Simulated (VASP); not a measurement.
# Si3H3C in VASP: settings compared

Aim: see how the results for Si3H3C move with the level of theory and the settings. Levels: r2SCAN, PBEsol, PBE+D3(BJ). Tasks: relaxation of the atoms.

Program: VASP 6.6.1. These are calculated values, not measurements. Logs are shortened: lines on timing, memory, paths and dates and some standing lists are left out, and cuts for length are marked.

**1. The slab as given**

The cell holds a slab with vacuum, 14 atoms: a = 3.840 Å, b = 3.840 Å, c = 23.635 Å, α = 90.00°, β = 90.00°, γ = 120.00°.

The cell was built by a generator and needn't be a form met in nature.

**2. Relaxation of the atoms, r2SCAN**

Input file INCAR:

```
PREC = Accurate ; ENCUT = 520
EDIFF = 1E-7 ; ISMEAR = -1
SIGMA = 0.05 ; LREAL = False
LASPH = True ; NELM = 60
ALGO = Normal ; ISIF = 2
LWAVE = False ; LCHARG = False
METAGGA = R2SCAN ; LMIXTAU = True
IBRION = 2 ; NSW = 40
EDIFFG = -0.01 ; KPAR = 4
```

Input file KPOINTS:

```
Automatic mesh
0
Gamma
  6 6 1
```

Input file POSCAR:

```
Si3H3C
1.0
    3.8402969300      0.0000000000      0.0000000000
   -1.9201484600      3.3257947000      0.0000000000
    0.0000000000      0.0000000000     23.6350759500
Si C H
6 2 6
Direct
    0.0000000000      0.0000000000      0.3507498800
    0.6666666700      0.3333333300      0.3839165700
    0.6666666700      0.3333333300      0.4834166500
    0.3333333300      0.6666666700      0.5165833500
    0.3333333300      0.6666666700      0.6160834300
    0.0000000000      0.0000000000      0.6492501200
    0.0000000000      0.0000000000      0.7296391200
    0.0000000000      0.0000000000      0.2703608800
    0.3097004200      0.1548502100      0.7461400200
    0.8451497900      0.1548502100      0.7461400200
    0.8451497900      0.6902995800      0.7461400200
    0.1548502100      0.3097004200      0.2538599800
    0.6902995800      0.8451497900      0.2538599800
    0.1548502100      0.8451497900      0.2538599800
```

Potentials or basis: VASP PAW PBE potentials, release 64 (Si, C, H).

Started as:

```
cat potpaw_PBE.64/Si/POTCAR potpaw_PBE.64/C/POTCAR potpaw_PBE.64/H/POTCAR > POTCAR
mpirun -np 4 vasp_std > vasp.out
```

OUTCAR:

```text
PREC = Accurate
   ENCUT = 520
   EDIFF = 1E-7
   ISMEAR = -1
   LREAL = False
   LASPH = True
   NELM = 60
   ISIF = 2
   METAGGA = R2SCAN
   IBRION = 2
   NSW = 40
   EDIFFG = -0.01

 ion  position               nearest neighbor table
   1  0.000  0.000  0.351-   8 1.90   2 2.35   2 2.35   2 2.35
   2  0.667  0.333  0.384-   1 2.35   3 2.35   1 2.35   1 2.35
   3  0.667  0.333  0.483-   2 2.35   4 2.35   4 2.35   4 2.35
   4  0.333  0.667  0.517-   5 2.35   3 2.35   3 2.35   3 2.35
   5  0.333  0.667  0.616-   6 2.35   4 2.35   6 2.35   6 2.35
   6  0.000  0.000  0.649-   7 1.90   5 2.35   5 2.35   5 2.35
   7  0.000  0.000  0.730-  10 1.10  11 1.10   9 1.10   6 1.90
   8  0.000  0.000  0.270-  14 1.10  12 1.10  13 1.10   1 1.90
   9  0.310  0.155  0.746-   7 1.10
  10  0.845  0.155  0.746-   7 1.10
  11  0.845  0.690  0.746-   7 1.10
  12  0.155  0.310  0.254-   8 1.10
  13  0.690  0.845  0.254-   8 1.10
  14  0.155  0.845  0.254-   8 1.10

  LATTYP: Found a hexagonal cell.
 ALAT       =     3.8402969300
 C/A-ratio  =     6.1544917960

  Lattice vectors:

 A1 = (   3.8402969300,   0.0000000000,   0.0000000000)
 A2 = (  -1.9201484600,   3.3257947000,   0.0000000000)
 A3 = (   0.0000000000,   0.0000000000,  23.6350759500)

Analysis of symmetry for initial positions (statically):
=====================================================================
 Subroutine PRICEL returns:
 Original cell was already a primitive cell.

 Routine SETGRP: Setting up the symmetry group for a
 hexagonal supercell.

 Subroutine GETGRP returns: Found 12 space group operations
 (whereof 12 operations were pure point group operations)
 out of a pool of 24 trial point group operations.

The static configuration has the point symmetry D_3d.

Analysis of symmetry for dynamics (positions and initial velocities):
=====================================================================
 Subroutine PRICEL returns:
 Original cell was already a primitive cell.

 Routine SETGRP: Setting up the symmetry group for a
 hexagonal supercell.

 Subroutine GETGRP returns: Found 12 space group operations
 (whereof 12 operations were pure point group operations)
 out of a pool of 24 trial point group operations.

The dynamic configuration has the point symmetry D_3d.

 Subroutine INISYM returns: Found 12 space group operations
 (whereof 12 operations are pure point group operations),
 and found     1 'primitive' translations

----------------------------------------------------------------------------------------

                                     Primitive cell

  volume of cell :     301.8681

  direct lattice vectors                    reciprocal lattice vectors
     3.840296930  0.000000000  0.000000000     0.260396531  0.150340007  0.000000000
    -1.920148460  3.325794700  0.000000000     0.000000000  0.300680015  0.000000000
     0.000000000  0.000000000 23.635075950     0.000000000  0.000000000  0.042309997

  length of vectors
     3.840296930  3.840296928 23.635075950     0.300680015  0.300680015  0.042309997

  position of ions in fractional coordinates (direct lattice)
     0.000000000  0.000000000  0.350749880
     0.666666670  0.333333330  0.383916570
     0.666666670  0.333333330  0.483416650
     0.333333330  0.666666670  0.516583350
     0.333333330  0.666666670  0.616083430
     0.000000000  0.000000000  0.649250120
     0.000000000  0.000000000  0.729639120
     0.000000000  0.000000000  0.270360880
     0.309700420  0.154850210  0.746140020
     0.845149790  0.154850210  0.746140020
     0.845149790  0.690299580  0.746140020
     0.154850210  0.309700420  0.253859980
     0.690299580  0.845149790  0.253859980
     0.154850210  0.845149790  0.253859980

  ion indices of the primitive-cell ions
   primitive index   ion index
                 1           1
                 2           2
                 3           3
                 4           4
                 5           5
                 6           6
                 7           7
                 8           8
                 9           9
                10          10
                11          11
                12          12
                13          13
                14          14

----------------------------------------------------------------------------------------

 KPOINTS: Automatic mesh

Automatic generation of k-mesh.
 Grid dimensions read from file:
 generate k-points for:    6    6    1

 Generating k-lattice:

  Cartesian coordinates                     Fractional coordinates (reciprocal lattice)
     0.043399422  0.025056668  0.000000000     0.166666667  0.000000000  0.000000000
     0.000000000  0.050113336  0.000000000     0.000000000  0.166666667  0.000000000
     0.000000000  0.000000000  0.042309997     0.000000000  0.000000000  1.000000000

  Length of vectors
     0.050113336  0.050113336  0.042309997

  Shift w.r.t. Gamma in fractional coordinates (k-lattice)
     0.000000000  0.000000000  0.000000000

 Subroutine IBZKPT returns following result:
 ===========================================

 Found      7 irreducible k-points:

 Following reciprocal coordinates:
            Coordinates               Weight
  0.000000  0.000000  0.000000      1.000000
  0.166667  0.000000  0.000000      6.000000
  0.333333  0.000000  0.000000      6.000000
  0.500000  0.000000  0.000000      3.000000
  0.166667  0.166667  0.000000      6.000000
  0.333333  0.166667  0.000000     12.000000
  0.333333  0.333333  0.000000      2.000000
   k-points           NKPTS =      7   k-points in BZ     NKDIM =      7   number of bands    NBANDS=     27
   number of dos      NEDOS =    301   number of ions     NIONS =     14
   total plane-waves  NPLWV = 162000
   dimension x,y,z NGX =    30 NGY =   30 NGZ =  180
   dimension x,y,z NGXF=    60 NGYF=   60 NGZF=  360
   ions per type =               6   2   6
   NGX,Y,Z   is equivalent  to a cutoff of  12.99, 12.99, 12.66 a.u.
   NGXF,Y,Z  is equivalent  to a cutoff of  25.97, 25.97, 25.32 a.u.
 SYSTEM =  unknown system
   PREC   = accura    normal or accurate (medium, high low for compatibility)
   ISTART =      0    job   : 0-new  1-cont  2-samecut
   ICHARG =      2    charge: 1-file 2-atom 10-const
   ISPIN  =      1    spin polarized calculation?
   LNONCOLLINEAR =      F non collinear calculations
   LSORBIT =      F    spin-orbit coupling
   LASPH  =      T    aspherical Exc in radial PAW
   ENCUT  =  520.0 eV  38.22 Ry    6.18 a.u.   7.14  7.14 43.95*2*pi/ulx,y,z
   NELM   =     60;   NELMIN=  2; NELMDL= -5     # of ELM steps
   EDIFF  = 0.1E-06   stopping-criterion for ELM
   LREAL  =      F    real-space projection
   EDIFFG = -.1E-01   stopping-criterion for IOM
   NSW    =     40    number of steps for IOM
   IBRION =      2    ionic relax: 0-MD 1-quasi-New 2-CG
   NFREE  =      1    steps in history (QN), initial steepest desc. (CG)
   ISIF   =      2    stress and relaxation
   ISYM   =      2    0-nonsym 1-usesym 2-fastsym
   POTIM  = 0.5000    time-step for ionic-motion
   TEBEG  =    0.0;   TEEND  =   0.0 temperature during run
   PSTRESS=    0.0 pullay stress
   NELECT =      38.0000    total number of electrons
   NUPDOWN=      -1.0000    fix difference up-down
   EMIN   =  10.00;   EMAX   =-10.00  energy-range for DOS
   EFERMI =   0.00;   METHOD = LEGACY
   ISMEAR =    -1;   SIGMA  =   0.05  broadening in eV -4-tet -1-fermi 0-gaus
   EFERMI_NEDOS =   21; number of points for ismear=-14 and -15
   IALGO  =     38    algorithm
   IMIX   =      4    mixing-type and parameters
     AMIX     =   0.40;   BMIX     =  1.00
     AMIX_MAG =   1.60;   BMIX_MAG =  1.00
  volume/ion in A,a.u.               =      21.56       145.51
  Fermi-wavevector in a.u.,A,eV,Ry     =   0.820472  1.550467  9.159086  0.673174
  Thomas-Fermi vector in A             =   1.931460
   LORBIT       =      0    0 simple, 1 ext, 2 COOP (PROOUT), +10 PAW based schemes
   METAGGA = R2SCAN    functional components
   LHFCALC =     F    Hartree Fock is set to
   AEXX    =    0.0000 exact exchange contribution
   IVDW    =     0    specifies the selected vdW correction
   LEPSILON=     F    determine dielectric tensor
   LRPA    =     F    only Hartree local field effects (RPA)
 conjugate gradient relaxation of ions
 non-spin polarized calculation
  energy-cutoff  :      520.00
  volume of cell :      301.87
 maximum number of plane-waves:      8187
 NGX is ok and might be reduce to    30
   NGX = 15   NGY = 15   NGZ = 87

--------------------------------------- Ionic step        1  -------------------------------------------

 number of electron      38.0000001 magnetization

 Free energy of the ion-electron system (eV)
  ---------------------------------------------------
  ext. energy  EPLUGINS =         0.00000000
  ---------------------------------------------------
  free energy    TOTEN  =       -94.67152122 eV

  energy without entropy =      -94.67152052  energy(sigma->0) =      -94.67152087

------------------------ aborting loop because EDIFF is reached ----------------------------------------

  FORCE on cell =-STRESS in cart. coord.  units (eV):
  Direction    XX          YY          ZZ          XY          YZ          ZX
  --------------------------------------------------------------------------------------
  -------------------------------------------------------------------------------------
  Total        0.1386732      0.1386732     -0.1984862      0.0000000      0.0000000     -0.0000000
  in kB        0.7360137      0.7360137     -1.0534736      0.0000000      0.0000000     -0.0000000
  external PRESSURE =       0.1395179 kB  Pullay stress =       0.0000000 kB
[... 321 lines left out ...]
  energy  without entropy=      -94.6878587841  energy(sigma->0) =      -94.68785914

--------------------------------------- Ionic step        8  -------------------------------------------

 number of electron      38.0000002 magnetization

 Free energy of the ion-electron system (eV)
  ---------------------------------------------------
  ext. energy  EPLUGINS =         0.00000000
  ---------------------------------------------------
  free energy    TOTEN  =       -94.68791979 eV

  energy without entropy =      -94.68791907  energy(sigma->0) =      -94.68791943

 E-fermi :   1.2480     XC(G=0):  -5.7405

 val. band max:        0.6349299813   @ k =   0.0000   0.0000   0.0000
 cond. band min:       1.8833088648   @ k =   0.5000   0.0000   0.0000
 fundamental gap:      1.2483788835
 Fermi energy:         1.2479582867

 k-point     1 :       0.0000    0.0000    0.0000
  band No.  band energies     occupation
      1     -13.9901      2.00000
      2     -13.9884      2.00000
      3     -11.3961      2.00000
      4     -10.5014      2.00000
      5      -9.6190      2.00000
      6      -5.9115      2.00000
[... 240 lines left out ...]
  FREE ENERGIE OF THE ION-ELECTRON SYSTEM (eV)
  ---------------------------------------------------
  free  energy   TOTEN  =       -94.6879197871 eV

  energy  without entropy=      -94.6879190727  energy(sigma->0) =      -94.68791943

 reached required accuracy - stopping structural energy minimisation
```

It took 13 min on 4 MPI ranks of AMD EPYC 9R45 (Zen 5), shared host; peak memory 0.52 GiB.

Results:

```yaml
Free_energy: -94.6879 eV
Energy_gained_by_relaxing: 1.2 meV/atom
Ionic_steps: 8
Largest_force_after_relaxing: 0.009 eV/Å
Band_gap_on_the_k_mesh: 1.25 eV, indirect (least direct gap 1.93 eV)
```

Forces in eV/Å, atoms in the order of the input:
```
Si   0.000  0.000 -0.004
Si   0.000  0.000  0.009
Si   0.000  0.000  0.008
Si   0.000  0.000 -0.008
Si   0.000  0.000 -0.009
Si   0.000  0.000  0.004
C    0.000  0.000  0.002
C    0.000  0.000 -0.002
H    0.001  0.001  0.005
H   -0.001  0.001  0.005
H    0.000 -0.001  0.005
H    0.000  0.001 -0.005
H   -0.001 -0.001 -0.005
H    0.001 -0.001 -0.005
```

The path:
```
step  energy change (eV)  largest force (eV/Å)  pressure (GPa)
   1              0.0000                0.4018            0.01
   2              0.0010                0.6866            0.75
   3             -0.0131                0.2147            0.37
   4             -0.0158                0.0972            0.48
   5             -0.0158                0.0875            0.48
   6             -0.0163                0.0197            0.47
   7             -0.0163                0.0279            0.47
   8             -0.0164                0.0089            0.46
```

Final structure:
```
Si C H
1.0
     3.84030    0.00000    0.00000
    -1.92015    3.32579    0.00000
     0.00000    0.00000   23.63508
Si C H
6 2 6
Direct
  0.00000 0.00000 0.35085
  0.66667 0.33333 0.38401
  0.66667 0.33333 0.48339
  0.33333 0.66667 0.51661
  0.33333 0.66667 0.61599
  0.00000 0.00000 0.64915
  0.00000 0.00000 0.72950
  0.00000 0.00000 0.27050
  0.30528 0.15264 0.74625
  0.84736 0.15264 0.74625
  0.84736 0.69472 0.74625
  0.15264 0.30528 0.25375
  0.69472 0.84736 0.25375
  0.15264 0.84736 0.25375
```

Caveat: the PAW data sets were made with another functional, which shifts forces and pressure a little.

**3. Relaxation of the atoms, PBEsol**

Input file INCAR:

```
PREC = Accurate
ENCUT = 520
EDIFF = 1E-7
ISMEAR = -1
SIGMA = 0.05
LREAL = F
LASPH = T
NELM = 100
ALGO = Fast
ISIF = 2
LWAVE = F
LCHARG = F
GGA = PS
IBRION = 2
NSW = 40
EDIFFG = -0.01
KPAR = 4
```

Input file KPOINTS:

```
regular mesh
0
Gamma
  6 6 1
```

POSCAR is that of step 2.

Potentials or basis: VASP PAW PBE potentials, release 64 (Si, C, H).

Started as:

```
cat potpaw_PBE.64/Si/POTCAR potpaw_PBE.64/C/POTCAR potpaw_PBE.64/H/POTCAR > POTCAR
mpirun -np 4 vasp_std > vasp.out
```

Wall time 2.4 min (4 MPI ranks of Intel Xeon Platinum 8488C (Sapphire Rapids), shared host); peak memory 0.46 GiB.

It converged, with:

- Free energy: -74.7821 eV
- Energy gained by relaxing: 0.1 meV/atom
- Ionic steps: 7
- Largest force after relaxing: 0.008 eV/Å
- Band gap on the k mesh: 0.91 eV, indirect (least direct gap 1.55 eV)

Forces in eV/Å, atoms in the order of the input:
```
Si   0.000  0.000 -0.008
Si   0.000  0.000  0.008
Si   0.000  0.000  0.002
Si   0.000  0.000 -0.002
Si   0.000  0.000 -0.008
Si   0.000  0.000  0.008
C    0.000  0.000  0.004
C    0.000  0.000 -0.004
H    0.001  0.001  0.001
H   -0.001  0.001  0.001
H    0.000 -0.001  0.001
H    0.000  0.001 -0.001
H   -0.001 -0.001 -0.001
H    0.001 -0.001 -0.001
```

The path:
| step | energy change (eV) | largest force (eV/Å) | pressure (GPa) |
| --- | --- | --- | --- |
| 1 | 0.0000 | 0.0563 | 0.31 |
| 2 | -0.0008 | 0.0374 | 0.34 |
| 3 | -0.0009 | 0.0495 | 0.36 |
| 4 | -0.0011 | 0.0678 | 0.32 |
| 5 | -0.0012 | 0.0284 | 0.34 |
| 6 | -0.0012 | 0.0141 | 0.34 |
| 7 | -0.0012 | 0.0082 | 0.34 |

Final structure:
```
Si C H
1.0
     3.84030    0.00000    0.00000
    -1.92015    3.32579    0.00000
     0.00000    0.00000   23.63508
Si C H
6 2 6
Direct
  0.00000 0.00000 0.35096
  0.66667 0.33333 0.38415
  0.66667 0.33333 0.48346
  0.33333 0.66667 0.51654
  0.33333 0.66667 0.61585
  0.00000 0.00000 0.64904
  0.00000 0.00000 0.72952
  0.00000 0.00000 0.27048
  0.30875 0.15438 0.74630
  0.84562 0.15438 0.74630
  0.84562 0.69125 0.74630
  0.15438 0.30875 0.25370
  0.69125 0.84562 0.25370
  0.15438 0.84562 0.25370
```

Levels at points of the mesh, in eV from the valence-band top:
| k point | band 16 | band 17 | band 18 | band 19 | band 20 | band 21 | band 22 | band 23 |
| --- | --- | --- | --- | --- | --- | --- | --- | --- |
| (0.00, 0.00, 0.00) | -0.43 | -0.43 | 0.00 | 0.00 | 1.55 | 1.85 | 2.15 | 3.07 |
| (0.50, 0.00, 0.00) | -2.49 | -1.90 | -1.83 | -1.25 | 0.91 | 1.51 | 1.75 | 2.09 |

Caveat: the PAW data sets were made with another functional, which shifts forces and pressure a little. As with any semilocal functional, this PBEsol gap is likely too small.

(Part 1 of 2 ends here.)
